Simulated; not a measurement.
# Thickness series of a CoSi2/ZnS/NiSi2 junction

Wanted: T(E), the conductance and its decay constant for CoSi2/ZnS/NiSi2. The lower electrode is CoSi2 fluorite(111), the upper one NiSi2 fluorite(111); the barrier is ZnS wurtzite(0001) (whole bilayers). In the first transport cell, after relaxation, the nearest pair of electrode and barrier is Si–S at 2.31 Å, along the normal, at the lower face and Si–Zn at 2.47 Å, along the normal, at the upper one. All share a net of side 3.82 Å, which strains the lower electrode by +0.8 %, the upper one by -0.5 % and the barrier by -0.8 %, against typed lattice constants near PBE's. The first steps treat the bulk electrodes alone.

Main program and level: unnamed code; PBE DFT, plane waves, PAW files, in the first sound run; inputs show where later runs differ.

**1. The structure**

It takes space group R-3m (No. 166, trigonal). Conventional cell: a = 3.820 Å, b = 3.820 Å, c = 9.233 Å, α = 90.00°, β = 90.00°, γ = 120.00°. Nearest to Si lie 4 Co at 2.31 to 2.34 Å. Co has 8 Si at 2.31 to 2.34 Å nearest. Farther neighbours are not listed.

Coordinates:

```cif
data_structure
_symmetry_space_group_name_H-M 'R-3m:H'
_symmetry_Int_Tables_number 166
_cell_length_a 3.8200
_cell_length_b 3.8200
_cell_length_c 9.2325
_cell_angle_alpha 90.000
_cell_angle_beta 90.000
_cell_angle_gamma 120.000
_cell_volume 116.67
loop_
_atom_site_label
_atom_site_type_symbol
_atom_site_symmetry_multiplicity
_atom_site_Wyckoff_symbol
_atom_site_fract_x
_atom_site_fract_y
_atom_site_fract_z
_atom_site_occupancy
Si1 Si 6 c 0.00000 0.00000 0.25000 1
Co1 Co 3 a 0.66667 0.33333 0.33333 1
```

**2. Layer spacing of the electrode, electrode CoSi2 fluorite(111)**

The electrode is held to the junction's net and relaxed along the normal; its spacing is used for the ideal lead layers.

input.yaml reads:

```yaml
crystal:
  lattice:
    - [3.82, 0.0, 0.0]
    - [-1.91, 3.3082170425, 0.0]
    - [0.0, 0.0, 9.2325113864]
  atoms:
    - { symbol: Si, position: [0.0, 0.0, 0.0] }
    - { symbol: Co, position: [0.3333333333, 0.6666666667, 0.0833333333] }
    - { symbol: Si, position: [0.6666666667, 0.3333333333, 0.1666666667] }
    - { symbol: Si, position: [0.3333333333, 0.6666666667, 0.3333333333] }
    - { symbol: Co, position: [0.6666666667, 0.3333333333, 0.4166666667] }
    - { symbol: Si, position: [0.0, 0.0, 0.5] }
    - { symbol: Si, position: [0.6666666667, 0.3333333333, 0.6666666667] }
    - { symbol: Co, position: [0.0, 0.0, 0.75] }
    - { symbol: Si, position: [0.3333333333, 0.6666666667, 0.8333333333] }
kpoints:
  mp_grid: { grid: [12, 12, 3] }
scf:
  occupations: { method: fermi_dirac, width: 0.1 }
  max_iter: 150
hamiltonian:
  xc: pbe
relax:
  f_tol: 0.01
  max_steps: 40
  cell: { fix: [a, b, angles] }
```

Started as:

```sh
$ dft run input.yaml --threads 8 --pin off --max-ram 24576MiB --backend cpu --events-out ev --progress --plain --runs-dir out
```

Numbers of over 12 decimals in the logs are rounded to 6 here.

What it wrote:

```text
Engine: dft, aarch64-unknown-linux-gnu
Pseudopotentials: kind: paw
Pseudopotential: Si, paw, valence charge 4, recommended cutoff 420 eV (normal), Si.paw
Pseudopotential: Co, paw, valence charge 17, recommended cutoff 420 eV (normal), Co.paw
Functional definition: PBE
  parameter kappa = 0.804
  parameter beta = 0.066725
  exchange = pbe_x(kappa = kappa, mu = beta*pi^2/3)
  correlation = pbe_c(beta = beta)
Crystal: 9 atoms, lattice volume = 116.675 Å³
Basis set: ecut = 420 eV, 2275 PW (Γ), exchange–correlation on 54×54×128 points (8 copies of the dense FFT grid, shifted against one another)
Bands: 47, of which v1, the nominal top of the filled ones, is band 38 counted from 1 (37 counted from 0)
Symmetry: 36 space group operations
Space group: R-3m (ITA 166), of the structure as read, at distance tolerance 4.9e-5 Å
k-points: 50 of 432
Non-local potential: Si, projectors of the file, l = 0: 2, l = 1: 2, l = 2: 2
Non-local potential: Co, projectors of the file, l = 0: 3, l = 1: 2, l = 2: 3, l = 3: 1
PAW form: soft (Blöchl's): semilocal exchange-correlation on the pseudo side does not see the compensation charge
PAW one-centre angular grid: Si, 110 points (default); XC on 64 Gauss nodes
PAW one-centre angular grid: Co, 590 points (default); XC on 64 Gauss nodes
Initial density: superposition of atomic densities (neutral atoms: chi_scale 0, normalization atom), corrected by the library's trained network
Initial wavefunctions: pseudopotential atomic-orbital guess
Functional: x = pbe(κ = 0.804, μ = 0.219515), c = pbe(β = 0.066725)
SCF iter   1: F=—  HF=-19197.581108 eV  |F-HF|=—  |Δ(HF+E_count)|=         —  Δρ=4.68e-3  dr2=2.72e-2  ethr=1.77e-3  ⟨swp⟩=7.4  Hψ=9907  notcnv=0  defer=5
preconditioner: auto → Kerker (q_TF=auto, 2.535 Å⁻¹)  [metal: Δε(μ)=0.011 eV  Ē_g=7.097 eV  σ=0.100 eV  W_gap=0.03  n_scr=36 (ndim 8)  ℏωp=24.6 eV  f_vac=0.003  D(μ)=2.91/eV (n_scr^D=24)]
SCF iter   2: F=—  HF=-19197.580861 eV  |F-HF|=—  |Δ(HF+E_count)|=   2.47e-4  Δρ=3.56e-3  dr2=1.71e-2  ethr=3.62e-5  ⟨swp⟩=1.9  Hψ=3362  notcnv=0  defer=6
SCF iter   3: F=—  HF=-19197.582479 eV  |F-HF|=—  |Δ(HF+E_count)|=   1.62e-3  Δρ=5.44e-3  dr2=2.28e-2  ethr=2.28e-5  ⟨swp⟩=2.0  Hψ=3294  notcnv=0  defer=10
SCF iter   4: F=—  HF=-19197.580897 eV  |F-HF|=—  |Δ(HF+E_count)|=   1.58e-3  Δρ=2.75e-3  dr2=6.03e-3  ethr=2.28e-5  ⟨swp⟩=1.0  Hψ=2298  notcnv=0  defer=9
SCF iter   5: F=—  HF=-19197.580503 eV  |F-HF|=—  |Δ(HF+E_count)|=   3.94e-4  Δρ=1.08e-3  dr2=9.46e-4  ethr=8.04e-6  ⟨swp⟩=1.0  Hψ=2298  notcnv=0  defer=9
SCF iter   6: F=—  HF=-19197.580445 eV  |F-HF|=—  |Δ(HF+E_count)|=   5.87e-5  Δρ=1.63e-4  dr2=2.38e-5  ethr=1.26e-6  ⟨swp⟩=2.0  Hψ=2679  notcnv=0  defer=8
SCF iter   7: F=—  HF=-19197.580403 eV  |F-HF|=—  |Δ(HF+E_count)|=   4.21e-5  Δρ=4.70e-5  dr2=2.03e-6  ethr=3.17e-8  ⟨swp⟩=2.1  Hψ=3350  notcnv=0  defer=8
SCF iter   8: F=—  HF=-19197.580403 eV  |F-HF|=—  |Δ(HF+E_count)|=  7.35e-10  Δρ=1.16e-5  dr2=1.12e-7  ethr=2.71e-9  ⟨swp⟩=2.2  Hψ=3377  notcnv=0  defer=8
SCF iter   9: F=-19197.580403 eV  HF=-19197.580403 eV  |F-HF|=2.39e-8  |Δ(HF+E_count)|=   7.65e-9  Δρ=5.91e-6  dr2=2.77e-8  ethr=1.33e-10  ⟨swp⟩=3.8  Hψ=6794  notcnv=0
SCF 1 converged in 9 iterations: F = -19197.580403 eV  dr2 = 2.77e-8
  greatest PAW one-centre occupation: 1.000 electrons in one spin orbital (limit 2), on the Co atom at site 7 (counted from 0), in its partial waves of l = 0
relax step   1: F+E_penalty+E_count = -19197.58040252 eV  Δ(F+E_penalty+E_count) = +0.000e0 eV  max|allowed force component| = 1.431e-1 eV/Å  Δτ_max = 0.0000 Å  P = -1.713 GPa  Ω = 116.675 Å³  fix = [a, b, alpha, beta, gamma]  reactions: a -2.986, b -2.986 GPa  (9 SCF iters, dr2 threshold 1.00e-7 eV, accepted)
Crystal: 9 atoms, lattice volume = 116.650 Å³
Initial density: handed on by an earlier stage of this run
Initial wavefunctions: those handed on with the density
iter 1 solved again at ethr=2.47e-7 eV; its pass at ethr=3.10e-3 eV (dr2=1.85e-4 eV) is discarded
SCF iter   1: F=—  HF=-19197.583794 eV  |F-HF|=—  |Δ(HF+E_count)|=         —  Δρ=4.05e-4  dr2=2.06e-4  ethr=2.47e-7  ⟨swp⟩=2.5  Hψ=9882  notcnv=0
preconditioner: auto → Kerker (q_TF=auto, 2.535 Å⁻¹)  [metal: Δε(μ)=0.003 eV  Ē_g=7.105 eV  σ=0.100 eV  W_gap=0.01  n_scr=36 (ndim 8)  ℏωp=24.6 eV  f_vac=0.000  D(μ)=2.88/eV (n_scr^D=24)]
SCF iter   2: F=—  HF=-19197.583712 eV  |F-HF|=—  |Δ(HF+E_count)|=   8.17e-5  Δρ=2.42e-4  dr2=7.79e-5  ethr=2.47e-7  ⟨swp⟩=1.0  Hψ=2351  notcnv=0
iter 3 did not close the SCF: its close was put off for the readings that it lacked (scf_convergence_deferred on its scf_iter line)
SCF iter   3: F=-19197.583688 eV  HF=-19197.583689 eV  |F-HF|=5.71e-7  |Δ(HF+E_count)|=   2.30e-5  Δρ=3.04e-5  dr2=8.77e-7  ethr=1.04e-7  ⟨swp⟩=2.0  Hψ=3488  notcnv=0
iter 4 did not close the SCF: its close was put off for the readings that it lacked (scf_convergence_deferred on its scf_iter line)
SCF iter   4: F=-19197.583689 eV  HF=-19197.583689 eV  |F-HF|=3.95e-8  |Δ(HF+E_count)|=   2.15e-7  Δρ=9.99e-6  dr2=7.60e-8  ethr=1.17e-9  ⟨swp⟩=2.0  Hψ=3578  notcnv=0
iter 5 did not close the SCF: its close was put off for the readings that it lacked (scf_convergence_deferred on its scf_iter line)
SCF iter   5: F=-19197.583689 eV  HF=-19197.583689 eV  |F-HF|=1.80e-9  |Δ(HF+E_count)|=  2.55e-11  Δρ=3.05e-6  dr2=5.50e-9  ethr=1.01e-10  ⟨swp⟩=2.3  Hψ=3331  notcnv=0
SCF iter   6: F=-19197.583689 eV  HF=-19197.583689 eV  |F-HF|=2.15e-10  |Δ(HF+E_count)|=  5.46e-11  Δρ=6.73e-7  dr2=5.49e-10  ethr=7.33e-12  ⟨swp⟩=1.0  Hψ=5634  notcnv=0
SCF 2 converged in 6 iterations: F = -19197.583689 eV  dr2 = 5.49e-10
relax step   2: F+E_penalty+E_count = -19197.58368874 eV  Δ(F+E_penalty+E_count) = -3.286e-3 eV  max|allowed force component| = 8.981e-2 eV/Å  Δτ_max = 0.0048 Å  P = -1.693 GPa  Ω = 116.650 Å³  energy of the carried Pulay correction = +1.068e-5 eV  fix = [a, b, alpha, beta, gamma]  reactions: a -2.793, b -2.793 GPa  (6 SCF iters, dr2 threshold 9.00e-7 eV, accepted)
Crystal: 9 atoms, lattice volume = 116.588 Å³
iter 1 solved again at ethr=6.80e-7 eV; its pass at ethr=3.10e-3 eV (dr2=5.10e-4 eV) is discarded
SCF iter   1: F=—  HF=-19197.586064 eV  |F-HF|=—  |Δ(HF+E_count)|=         —  Δρ=6.83e-4  dr2=5.66e-4  ethr=6.80e-7  ⟨swp⟩=2.5  Hψ=9995  notcnv=0
preconditioner: auto → Kerker (q_TF=auto, 2.535 Å⁻¹)  [metal: Δε(μ)=0.012 eV  Ē_g=7.106 eV  σ=0.100 eV  W_gap=0.03  n_scr=36 (ndim 8)  ℏωp=24.6 eV  f_vac=0.000  D(μ)=2.86/eV (n_scr^D=24)]
SCF iter   2: F=—  HF=-19197.585917 eV  |F-HF|=—  |Δ(HF+E_count)|=   1.47e-4  Δρ=4.08e-4  dr2=2.16e-4  ethr=6.80e-7  ⟨swp⟩=1.0  Hψ=2350  notcnv=0
SCF iter   3: F=—  HF=-19197.585855 eV  |F-HF|=—  |Δ(HF+E_count)|=   6.19e-5  Δρ=4.71e-5  dr2=2.20e-6  ethr=2.87e-7  ⟨swp⟩=2.0  Hψ=3494  notcnv=0
iter 4 did not close the SCF: its close was put off for the readings that it lacked (scf_convergence_deferred on its scf_iter line)
SCF iter   4: F=-19197.585854 eV  HF=-19197.585854 eV  |F-HF|=7.53e-8  |Δ(HF+E_count)|=   5.33e-7  Δρ=1.48e-5  dr2=1.78e-7  ethr=2.93e-9  ⟨swp⟩=2.0  Hψ=3592  notcnv=0
iter 5 did not close the SCF: its close was put off for the readings that it lacked (scf_convergence_deferred on its scf_iter line)
SCF iter   5: F=-19197.585854 eV  HF=-19197.585854 eV  |F-HF|=1.09e-8  |Δ(HF+E_count)|=   1.28e-8  Δρ=6.23e-6  dr2=2.72e-8  ethr=2.38e-10  ⟨swp⟩=2.3  Hψ=3350  notcnv=0
SCF iter   6: F=-19197.585854 eV  HF=-19197.585854 eV  |F-HF|=1.18e-9  |Δ(HF+E_count)|=   1.08e-9  Δρ=1.31e-6  dr2=2.79e-9  ethr=3.63e-11  ⟨swp⟩=2.0  Hψ=6905  notcnv=0
SCF 3 converged in 6 iterations: F = -19197.585854 eV  dr2 = 2.79e-9
relax step   3: F+E_penalty+E_count = -19197.58585434 eV  Δ(F+E_penalty+E_count) = -2.166e-3 eV  max|allowed force component| = 5.165e-4 eV/Å  Δτ_max = 0.0083 Å  P = -1.613 GPa  Ω = 116.588 Å³  energy of the carried Pulay correction = +3.763e-5 eV  fix = [a, b, alpha, beta, gamma]  reactions: a -2.441, b -2.441 GPa  (6 SCF iters, dr2 threshold 6.45e-7 eV, accepted)
Initial wavefunctions: pseudopotential atomic-orbital guess (no wavefunctions were taken with the density)
iter 1 solved again at ethr=4.44e-6 eV; its pass at ethr=3.10e-3 eV (dr2=3.33e-3 eV) is discarded
SCF iter   1: F=—  HF=-19197.585858 eV  |F-HF|=—  |Δ(HF+E_count)|=         —  Δρ=4.31e-6  dr2=5.12e-9  ethr=4.44e-6  ⟨swp⟩=2.9  Hψ=14624  notcnv=0
eigensolver tolerance schedule: the retry pair's looser diagonalisation over-reported the residual by 650931.84 of it (diagonalisation noise at an unbounded share of the residual, at the tolerance the schedule requests for it); recorded, not acted on — ethr = c·dr2/N_el stays at c = 1.0e-1
preconditioner: auto → Kerker (q_TF=auto, 2.535 Å⁻¹)  [metal: Δε(μ)=0.010 eV  Ē_g=7.106 eV  σ=0.100 eV  W_gap=0.03  n_scr=36 (ndim 8)  ℏωp=24.6 eV  f_vac=0.000  D(μ)=2.86/eV (n_scr^D=24)]
SCF iter   2: F=—  HF=-19197.585822 eV  |F-HF|=—  |Δ(HF+E_count)|=   3.62e-5  Δρ=1.48e-6  dr2=2.48e-9  ethr=6.82e-12  ⟨swp⟩=3.9  Hψ=7041  notcnv=0
SCF iter   3: F=—  HF=-19197.585822 eV  |F-HF|=—  |Δ(HF+E_count)|=  5.31e-10  Δρ=1.01e-6  dr2=1.46e-9  ethr=3.31e-12  ⟨swp⟩=1.0  Hψ=2350  notcnv=0
SCF iter   4: F=—  HF=-19197.585822 eV  |F-HF|=—  |Δ(HF+E_count)|=  5.46e-10  Δρ=5.30e-7  dr2=2.38e-10  ethr=1.94e-12  ⟨swp⟩=2.0  Hψ=2998  notcnv=0
iter 5 did not close the SCF: its close was put off for the readings that it lacked (scf_convergence_deferred on its scf_iter line)
SCF iter   5: F=-19197.585822 eV  HF=-19197.585822 eV  |F-HF|=3.64e-12  |Δ(HF+E_count)|=  5.82e-11  Δρ=2.50e-7  dr2=6.67e-11  ethr=1.00e-12  ⟨swp⟩=1.0  Hψ=2350  notcnv=0
iter 6 did not close the SCF: its close was put off for the readings that it lacked (scf_convergence_deferred on its scf_iter line)
SCF iter   6: F=-19197.585822 eV  HF=-19197.585822 eV  |F-HF|=7.28e-12  |Δ(HF+E_count)|=  2.18e-11  Δρ=1.43e-7  dr2=1.36e-11  ethr=1.00e-12  ⟨swp⟩=1.0  Hψ=2350  notcnv=0
iter 7 did not close the SCF: its close was put off for the readings that it lacked (scf_convergence_deferred on its scf_iter line)
SCF iter   7: F=-19197.585822 eV  HF=-19197.585822 eV  |F-HF|=0.00e0  |Δ(HF+E_count)|=  3.64e-12  Δρ=5.99e-8  dr2=2.56e-12  ethr=1.00e-12  ⟨swp⟩=1.0  Hψ=2350  notcnv=0
iter 8 did not close the SCF: its close was put off for the readings that it lacked (scf_convergence_deferred on its scf_iter line)
SCF iter   8: F=-19197.585822 eV  HF=-19197.585822 eV  |F-HF|=3.64e-12  |Δ(HF+E_count)|=  3.64e-12  Δρ=1.34e-8  dr2=1.39e-13  ethr=1.00e-12  ⟨swp⟩=1.0  Hψ=2350  notcnv=0
SCF iter   9: F=-19197.585822 eV  HF=-19197.585822 eV  |F-HF|=0.00e0  |Δ(HF+E_count)|=    0.00e0  Δρ=1.05e-9  dr2=6.37e-16  ethr=1.00e-12  ⟨swp⟩=1.1  Hψ=4906  notcnv=0
SCF 4 converged in 9 iterations: F = -19197.585822 eV  dr2 = 6.37e-16
relax step   4: F+E_penalty+E_count = -19197.58582162 eV  Δ(F+E_penalty+E_count) = +3.272e-5 eV  max|allowed force component| = 5.180e-4 eV/Å  Δτ_max = 0.0000 Å  P = -1.614 GPa  Ω = 116.588 Å³  fix = [a, b, alpha, beta, gamma]  reactions: a -2.441, b -2.441 GPa  stress off target by 4.21e-2 GPa on what of the cell is left free  SCF on the basis re-selected at this cell (its energy is not comparable with the rows above)  (9 SCF iters)
basis re-selected at this cell: Δ(F+E_penalty+E_count) = +3.272e-5 eV, ΔP = -0.001 GPa vs the last step (what re-selecting the basis moved, of the pressure what is left beyond the Pulay correction that the steps carried, after the strain that the cell walked since its last selection, with what the two solves' SCF thresholds leave and, on support functions, any second-order correction that the steps lacked; it is no m [...]
SCF converged after 9 iterations
Free energy (F): -19197.585822 eV
Harris-Foulkes:  -19197.585822 eV  (|F-HF|=0.00e0)
Internal energy: -19197.487353 eV  (E = F + TS)
E sigma→0 (E₀):  -19197.536587 eV
Entropy (-TS):   -0.098469 eV (-10.941 meV/atom)
Fermi energy:    12.687677 eV
--- Per-component energies (eV) ---
  E_band       = -864.123889
  E_kinetic    = 1639.680688
  E_local      = -12328.172104  (includes V_loc(G=0)·N_el)
  E_nonlocal   = 1503.368701
  E_hartree    = 5361.282182
  E_xc         = -821.219394
  E_vxc        = -914.324387  (∫ρ·V_xc dr)
  E_paw        = -7623.914452  (= ΣΔE_a)
  E_vpaw       = -1487.241468  (= ΣTr[D̂ρ^β])
  E_aug_tail   = 0.000317  (compensation charges beyond the density's cutoff)
  E_ewald      = -6928.513291
  E_smearing   = -0.098469  (= −TS)
  E_closure    = -0.000000  (closes the sum)
  Σ components = -19197.585822   (vs F -19197.585822, Δ=0.00e0)
--- Forces (eV/Å), atoms counted from 1 ---
  atom   1  Si     0.00000000    -0.00000000     0.00051797
  atom   2  Co    -0.00000000     0.00000000     0.00000000
  atom   3  Si     0.00000000     0.00000000    -0.00051797
  atom   4  Si     0.00000000    -0.00000000     0.00051797
  atom   5  Co    -0.00000000     0.00000000     0.00000000
  atom   6  Si    -0.00000000     0.00000000    -0.00051797
  atom   7  Si    -0.00000000    -0.00000000     0.00051797
  atom   8  Co    -0.00000000     0.00000000     0.00000000
  atom   9  Si     0.00000000     0.00000000    -0.00051797
  max |Σ_I F_I| component: 2.47e-17 eV/Å
--- Stress (GPa, compression-positive) ---
       -2.441349      -0.000000       0.000000
        0.000000      -2.441349      -0.000000
        0.000000      -0.000000       0.042051
  P = ⅓ Tr σ = -1.6135 GPa (-16.135 kbar)
--- Relaxed structure (3 steps of the walk, 3 accepted, 1 SCFs on fresh bases) ---
  F+E_penalty+E_count = -19197.58582162 eV   max|allowed force component| = 5.180e-4 eV/Å   (the final SCF, on the basis selected at the relaxed cell)
  cell:  # Å, volume = 116.5877 Å³
    - [3.820000, 0, 0]
    - [-1.910000, 3.308217, 0]
    - [0, 0, 9.225618]
  atoms:
    - { symbol: Si, position: [4.406454488270283e-19, 0, 0.00142218] }
    - { symbol: Co, position: [0.333333, 0.666667, 0.083333] }
    - { symbol: Si, position: [0.666667, 0.333333, 0.165244] }
    - { symbol: Si, position: [0.333333, 0.666667, 0.334756] }
    - { symbol: Co, position: [0.666667, 0.333333, 0.416667] }
    - { symbol: Si, position: [-4.406454488270284e-19, 0, 0.498578] }
    - { symbol: Si, position: [0.666667, 0.333333, 0.668089] }
    - { symbol: Co, position: [0, 0, 0.750000] }
    - { symbol: Si, position: [0.333333, 0.666667, 0.831911] }
```

Elapsed: 9.8 s, on 8 threads of Arm Neoverse V1, shared host; peak memory 0.73 GiB.

This run has no spin polarisation, although Co can carry a moment.

Relaxation path:

```tsv
step	energy less that of the first step (eV)	largest force component (eV/Å)	pressure (GPa)	volume (Å³)
1	0.0000	0.1431	-1.71	116.67
2	-0.0033	0.0898	-1.69	116.65
3	-0.0055	0.0005	-1.61	116.59
4*	-0.0054	0.0005	-1.61	116.59
```

Relaxation steps marked * repeat the geometry before them on a plane-wave basis chosen anew for their cell, so energy and pressure can jump there.

Forces are held to the 36 operations that the run works with; a distortion that breaks them can't arise in this run.

```tsv
conventional cell, symmetrised	before	after	change
a (Å)	3.820	3.820	+0.0 %
b (Å)	3.820	3.820	+0.0 %
c (Å)	9.233	9.226	-0.1 %
volume (Å³/atom)	12.96	12.95	-0.1 %
```

The atoms that moved most (Å, as changes of fractional coordinates times the final cell):

```tsv
atom	dx	dy	dz	length
Si7	0.000	0.000	0.013	0.013
Si4	0.000	0.000	0.013	0.013
Si6	0.000	0.000	-0.013	0.013
Si3	0.000	0.000	-0.013	0.013
Si1	0.000	0.000	0.013	0.013
Si9	0.000	0.000	-0.013	0.013
```

This step gave:

| Item | Value |
| --- | --- |
| free energy | -19197.5858 eV |
| Fermi energy | 12.69 eV |
| pressure | -1.614 GPa |

The relaxation ends with a largest force component of 5.2e-4 eV/Å.

(Part 1 of 5 ends here.)

[Logs are printed without paths, hosts, clocks, repeated set-up lines and the standing remarks that a program may print on its own settings, such as how far it seeks lower states.]

[Hosts, paths, dates, database ids (printed as entryN), source tags and the programs' standing remarks are cut or masked in the printed files.]
